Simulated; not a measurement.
Sr-87 NMR of the central transition in SrSi2

Cell: a COD entry whose atoms were relaxed with PBE, the cell held.

Space group P4_332 (No. 212); a = 6.5350 Å.

| site | Wyckoff | site symmetry | x | y | z |
| --- | --- | --- | --- | --- | --- |
| Sr | 4a | .32 | 0.1250 | 0.1250 | 0.1250 |
| Si | 8c | .3. | 0.4230 | 0.4230 | 0.4230 |

One atom of each set is listed.

Method: Kohn–Sham DFT, r2SCAN, plane waves and PAW, scalar-relativistic, 500 eV cutoff, Γ-centred 5×5×5 k-points, Fermi–Dirac smearing 0.05 eV.

Sr-87 has I = 9/2 and Q = 305.0 mb (Pyykkö 2018); at 18.8 T its Larmor frequency is ν₀ = 34.8 MHz. Only the quadrupole interaction is simulated: positions count from each site's isotropic chemical shift, and shift anisotropy, dipolar and J coupling are left out.

(1) Give C_Q, η, the quadrupolar product P_Q = |C_Q|(1 + η²/3)^½, the second-order isotropic shift and the breadth of the pattern (static powder) for each Sr site.

Results:

(1) 

```
site                           first shell  C_Q (MHz)     η  P_Q (MHz)  δ_QIS (ppm)  breadth (kHz)
  Sr  14 Si at 3.25–3.83 Å, 6 Sr at 4.00 Å       28.9  0.00       28.9         -959            174
```

δ_QIS = −(ν_Q²/30ν₀²)[I(I+1) − 3/4](1 + η²/3) × 10⁶ ppm with ν_Q = 3|C_Q|/[2I(2I−1)]; it falls as 1/B₀² in ppm, and the breadth as 1/B₀ in kHz.

An axis of threefold or higher order runs through Sr, so V_zz lies along it and η is zero.

Without spin–orbit coupling (the program notes it for Sr) the gradients can shift by some per cent, and by up to a factor of two, as the program warns. With a gap of 0.14 eV under a smearing of 0.05 eV the band edges are partly filled, so small gradients can hang on the smearing and the k-mesh.

The run took 30 s of wall time (30 s of CPU time) and 0.86 GiB at its peak, on 1 thread of Arm Neoverse V2 (aarch64; 8 cores open to the job, memory cap 2.5 GiB, no GPU), a shared host with a load of 0.4 a core.
